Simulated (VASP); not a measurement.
# Settings for Al: nudged elastic band

Al, slab, 13 atoms in the cell. PBE, nudged elastic band; PAW potentials Al (PBE set). VASP 6.6.1.

Wanted: barrier within 0.02 eV.

Path: Al hops from a hollow site to the next hollow site of Al(100).

The series start from Moving images: 3; Force threshold EDIFFG (eV/Å): -0.05; Optimiser of the band: quasi-Newton, POTIM 0.3; Spring constant SPRING: -5; First guess of the path: IDPP. Each series keeps the choices made before it, and each single choice may use up half of a tolerance. Times cover all steps of a run.

## Moving images

| Moving images | Barrier (eV) |
|---|---|
| 1 | 0.747 |
| 3 | 0.739 |
| 5 | 0.739 |
| 7 (reference) | 0.739 |

Chosen: 1, the loosest value from which every tighter one stays within half of the tolerance.

## Force threshold EDIFFG (eV/Å)

| Force threshold EDIFFG (eV/Å) | Barrier (eV) | Time (s) |
|---|---|---|
| -0.3 | 0.797 | 267 |
| -0.1 | 0.754 | 288 |
| -0.05 | 0.747 | 311 |
| -0.02 (reference) | 0.739 | 395 |

Chosen: -0.05.

## Optimiser of the band

| Optimiser of the band | Barrier (eV) | Time (s) |
|---|---|---|
| quasi-Newton, POTIM 0.3 | 0.747 | 311 |
| quasi-Newton, POTIM 0.5 | 0.744 | 313 |
| quasi-Newton, POTIM 0.3, 2 steps kept | 0.745 | 336 |
| velocity quench, POTIM 0.1 | 0.746 | 329 |
| damped dynamics, POTIM 0.2, SMASS 0.8 | 0.746 | 392 |
| damped dynamics, POTIM 0.1, SMASS 2 (steepest descent) | no result | 760 |

Chosen: quasi-Newton, POTIM 0.3; no other choice that stays within half of the tolerance saves 30 % of the time.

## Spring constant SPRING

| Spring constant SPRING | Barrier (eV) | Time (s) |
|---|---|---|
| -5 | 0.747 | 311 |
| -1 | 0.747 | 308 |
| -15 | 0.747 | 301 |
| 0 | 0.747 | 301 |

Chosen: -5.

## First guess of the path

| First guess of the path | Barrier (eV) | Time (s) |
|---|---|---|
| IDPP | 0.747 | 311 |
| linear | 0.744 | 335 |

Chosen: IDPP.

## All choices together

| Input | Barrier (eV) |
|---|---|
| conjugate gradient (naive) | no result |
| chosen settings | 0.747 |
| reference settings throughout | 0.737 |

The tolerance is met.

## The input

INCAR.step1:
```
ALGO = Normal ; EDIFF = 1E-6
EDIFFG = -0.02 ; ENCUT = 250
IBRION = 2 ; ISIF = 2
ISMEAR = 1 ; KPAR = 3
LASPH = True ; LCHARG = False
LREAL = False ; LWAVE = False
NELM = 100 ; NSW = 100
POTIM = 0.5 ; PREC = Normal
SIGMA = 0.1
```

INCAR.step3, as INCAR.step1 but for:
```
- EDIFFG = -0.02
- IBRION = 2
- ISIF = 2
- KPAR = 3
- POTIM = 0.5
+ EDIFFG = -0.05
+ IBRION = 1
+ IMAGES = 1
+ POTIM = 0.3
+ SPRING = -5
```

KPOINTS:
```
k-points
0
Gamma
  3 3 1
```

00/POSCAR:
```
Al
1.0
    5.7270133843      0.0000000000      0.0000000000
    0.0000000000      5.7270133843      0.0000000000
    0.0000000000      0.0000000000     19.2196100000
Al
13
Selective dynamics
Direct
    0.0000000000      0.0000000000      0.3121811525  F F F
    0.5000000000      0.0000000000      0.3121811525  F F F
    0.0000000000      0.5000000000      0.3121811525  F F F
    0.5000000000      0.5000000000      0.3121811525  F F F
    0.2500000000      0.2500000000      0.4252824196  T T T
    0.7500000000      0.2500000000      0.4196341081  T T T
    0.2500000000      0.7500000000      0.4196341081  T T T
    0.7500000000      0.7500000000      0.4148204705  T T T
    0.9879695846      0.9879695846      0.5284160275  T T T
    0.5120304154      0.9879695846      0.5284160275  T T T
    0.9879695846      0.5120304154      0.5284160275  T T T
    0.5120304154      0.5120304154      0.5284160275  T T T
    0.2500000000      0.2500000000      0.6116485217  T T T
```

01/POSCAR:
```
Al
1.0
    5.7270133843      0.0000000000      0.0000000000
    0.0000000000      5.7270133843      0.0000000000
    0.0000000000      0.0000000000     19.2196100000
Al
13
Selective dynamics
Direct
    0.0000000000      0.0000000000      0.3121811525  F F F
    0.5000000000      0.0000000000      0.3121811525  F F F
    0.0000000000      0.5000000000      0.3121811525  F F F
    0.5000000000      0.5000000000      0.3121811525  F F F
    0.2496286008      0.2500054324      0.4219882153  T T T
    0.7505643366      0.2500053310      0.4223499055  T T T
    0.2484972434      0.7499861297      0.4163943105  T T T
    0.7516456923      0.7499857623      0.4167645069  T T T
    1.0068434919      0.9892584881      0.5289356632  T T T
    0.4967199299      0.9762639892      0.5238728843  T T T
    1.0068435032      0.5107417100      0.5289354980  T T T
    0.4967199589      0.5237356439      0.5238729458  T T T
    0.4989395015      0.2500198253      0.6219122005  T T T
```

02/POSCAR:
```
Al
1.0
    5.7270133843      0.0000000000      0.0000000000
    0.0000000000      5.7270133843      0.0000000000
    0.0000000000      0.0000000000     19.2196100000
Al
13
Selective dynamics
Direct
    0.0000000000      0.0000000000      0.3121811525  F F F
    0.5000000000      0.0000000000      0.3121811525  F F F
    0.0000000000      0.5000000000      0.3121811525  F F F
    0.5000000000      0.5000000000      0.3121811525  F F F
    0.2500000000      0.2500000000      0.4196341815  T T T
    0.7500000000      0.2500000000      0.4252823747  T T T
    0.2500000000      0.7500000000      0.4148205504  T T T
    0.7500000000      0.7500000000      0.4196341815  T T T
    1.0120305147      0.9879694853      0.5284160100  T T T
    0.4879694853      0.9879694853      0.5284160100  T T T
    1.0120305147      0.5120305147      0.5284160100  T T T
    0.4879694853      0.5120305147      0.5284160100  T T T
    0.7500000000      0.2500000000      0.6116485702  T T T
```

POSCAR.step1:
```
Al
1.0
    5.7270133843      0.0000000000      0.0000000000
    0.0000000000      5.7270133843      0.0000000000
    0.0000000000      0.0000000000     19.2196100000
Al
13
Selective dynamics
Direct
    0.0000000000      0.0000000000      0.3121811525  F F F
    0.5000000000      0.0000000000      0.3121811525  F F F
    0.0000000000      0.5000000000      0.3121811525  F F F
    0.5000000000      0.5000000000      0.3121811525  F F F
    0.2500000000      0.2500000000      0.4175321456  T T T
    0.7500000000      0.2500000000      0.4175321456  T T T
    0.2500000000      0.7500000000      0.4175321456  T T T
    0.7500000000      0.7500000000      0.4175321456  T T T
    0.0000000000      0.0000000000      0.5228831386  T T T
    0.5000000000      0.0000000000      0.5228831386  T T T
    0.0000000000      0.5000000000      0.5228831386  T T T
    0.5000000000      0.5000000000      0.5228831386  T T T
    0.2500000000      0.2500000000      0.5871283392  T T T
```

POSCAR.step2:
```
Al
1.0
    5.7270133843      0.0000000000      0.0000000000
    0.0000000000      5.7270133843      0.0000000000
    0.0000000000      0.0000000000     19.2196100000
Al
13
Selective dynamics
Direct
    0.0000000000      0.0000000000      0.3121811525  F F F
    0.5000000000      0.0000000000      0.3121811525  F F F
    0.0000000000      0.5000000000      0.3121811525  F F F
    0.5000000000      0.5000000000      0.3121811525  F F F
    0.2500000000      0.2500000000      0.4175321456  T T T
    0.7500000000      0.2500000000      0.4175321456  T T T
    0.2500000000      0.7500000000      0.4175321456  T T T
    0.7500000000      0.7500000000      0.4175321456  T T T
    0.0000000000      0.0000000000      0.5228831386  T T T
    0.5000000000      0.0000000000      0.5228831386  T T T
    0.0000000000      0.5000000000      0.5228831386  T T T
    0.5000000000      0.5000000000      0.5228831386  T T T
   -0.2500000000      0.2500000000      0.5871283392  T T T
```

Commands (each step's output is kept before the next begins):
```
cat potpaw_PBE.64/Al/POTCAR > POTCAR
cp INCAR.step1 INCAR
cp POSCAR.step1 POSCAR
mpirun -np 3 vasp_std > vasp.out
cp POSCAR.step2 POSCAR
mpirun -np 3 vasp_std > vasp.out
# 00 and 02 hold the relaxed ends; the images between are interpolated (pair-distance (IDPP))
cp INCAR.step3 INCAR
mpirun -np 1 vasp_std > vasp.out
```

Limits: the slab is thin and the surface cell small, so the value carries both errors; a single image in the middle can't show two humps with a dip between them, and says nothing of the springs.

The chosen input took VASP 6.6.1 311 s on 3 cores (Intel Xeon Platinum 8488C (Sapphire Rapids)), a shared host.
